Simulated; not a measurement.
All numbers below come from an electronic-structure code, DFT PBE, scalar-relativistic, plane waves, PAW. All cells share a 420 eV cutoff and Γ-centred k meshes spaced about 0.3 Å⁻¹ or finer (0.25 for metals, 2π included). No spin polarisation.

All energies are static (0 K, no zero-point motion).

Compare these two cells of Li₄Zr₃O, each relaxed at this level.

A.

```xyz
8
Lattice="5.2358 -1.5086 0.0000 5.2358 1.5086 0.0000 -0.3894 0.0000 9.2801" Properties=species:S:1:pos:R:3 pbc="T T T"
Li    6.3574    0.0000    0.4025
Li    9.8955    0.0000    1.7540
Li    0.1867    0.0000    7.5262
Li    3.7248    0.0000    8.8776
Zr    2.2182    0.0000    3.3820
Zr    5.0411    0.0000    4.6401
Zr    7.8641    0.0000    5.8981
O     0.0000    0.0000    0.0000
```

B.

```xyz
8
Lattice="3.2520 0.0000 0.0000 0.0000 3.2520 0.0000 0.0000 0.0000 12.3474" Properties=species:S:1:pos:R:3 pbc="T T T"
Li    0.0000    1.6260   11.2015
Li    1.6260    0.0000   11.2015
Li    0.0000    1.6260    1.1459
Li    1.6260    0.0000    1.1459
Zr    1.6260    1.6260    4.0273
Zr    1.6260    1.6260    8.3201
Zr    0.0000    0.0000    6.1737
O     0.0000    0.0000    0.0000
```

Question: Which is lower in energy, and by how much?

Answer: A is lower, by 41 meV/atom. A has space group C2/m (No. 12), 18.3 Å³/atom and no gap on its mesh; B has space group P4/mmm (No. 123), 16.3 Å³/atom and no gap. Counting Li or Zr atoms around O (for each partner element, those within 1.25 times its shortest distance or 1.15 times the sum of covalent radii, where it is the nearest in units of that sum or under 1.3), A has O 6 and B has O 8. The lower one is the more open, so pressure narrows the difference. Both come from trial cells of a structure search, whose lowest cell (I4/mmm, 18.6 Å³/atom) lies 62 meV/atom below the lower of the two.

Trial moments fell under 0.15 μB along the way in C2/m and P4/mmm; another start might hold them. With atoms moved at random, A came back. B had no clear such test and can be a saddle point. Some candidate types were left out of the draw beforehand, so a known form may be missing.

Wall-clock times with 8 atoms in the input, where recorded: PBE single point (2 runs), 11 to 17 s each; PBE cell relaxation (3 runs), 39 s to 2.9 min each. They ran on one thread of Intel Xeon 6975P-C (Granite Rapids). Launch command: `dft run input.yaml --threads 1 --pin off --max-ram 2560MiB --backend cpu --events-out ev --progress --plain --runs-dir out`. The times give a sense of scale, and aren't a controlled comparison. The hosts were shared, and the program was a development build.
